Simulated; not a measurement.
A relaxed cell of Al3BP2 is given with its symmetry left out. The cell was found from a structure generator's guess, not taken from experiment.

Method: DFT PBE, scalar-relativistic, plane waves, PAW. Cutoff 420 eV, Γ-centred mesh, Gaussian smearing, no spin polarisation.

```
Al B P
1.0
     4.35703    0.00000    0.00000
    -2.17851    3.77330    0.00000
     0.00000    0.00000    8.82096
Al B P
3 1 2
Direct
  0.66667 0.33333 0.73131
  0.66667 0.33333 0.26869
  0.33333 0.66667 0.00000
  0.66667 0.33333 0.50000
  0.66667 0.33333 0.00000
  0.00000 0.00000 0.00000
```

The zero of energy is the elements' standard structures at the same level; no fitted shifts are applied. The references include black phosphorus.

Question: Find its symmetry and describe it.

Answer: P-6m2 (No. 187). Conventional cell: a = 4.357 Å, c = 8.821 Å. Al on a site of symmetry 3m is surrounded by 1 B at 2.04 Å and 1 P at 2.37 Å; around Al on a site of symmetry -6m2 lie 6 P at 2.52 Å; around B lie 2 Al at 2.04 Å; P on its first site has 2 Al at 2.37 Å, 3 Al at 2.52 Å and 3 P at 2.52 Å; 1 more site not described.

Question: How far does it lie from the elements in energy?

Answer: +1.11 eV/atom. It can't be a ground state, since the elements alone are lower.

Question: Is it a metal?

Answer: Yes, bands cross the Fermi level on the 12×12×4 mesh.

The last run used a 12×12×4 mesh (in the run's order of axes) for its 6-atom cell and Gaussian smearing of 0.10 eV. The reference form of P is held partly by dispersion forces, which this level lacks. A structure relaxed within its symmetry needn't be a true minimum. Another cell of Al3BP2 relaxed alike, in P1, lies 1.24 eV/atom lower, so this cell isn't the stable form at this level.

Wall times, where recorded: PBE single point (6 atoms), 3.8 s; PBE cell relaxation (3 runs, 6 to 12 atoms), 42 s to 8.9 min each. They ran on one thread of Intel Xeon at 2.7 GHz. Launch command: `dft run input.yaml --threads 1 --pin off --max-ram 2560MiB --backend cpu --events-out ev --progress --plain --runs-dir out`. This isn't a like-for-like benchmark. The hosts were shared, and the program was a development build.
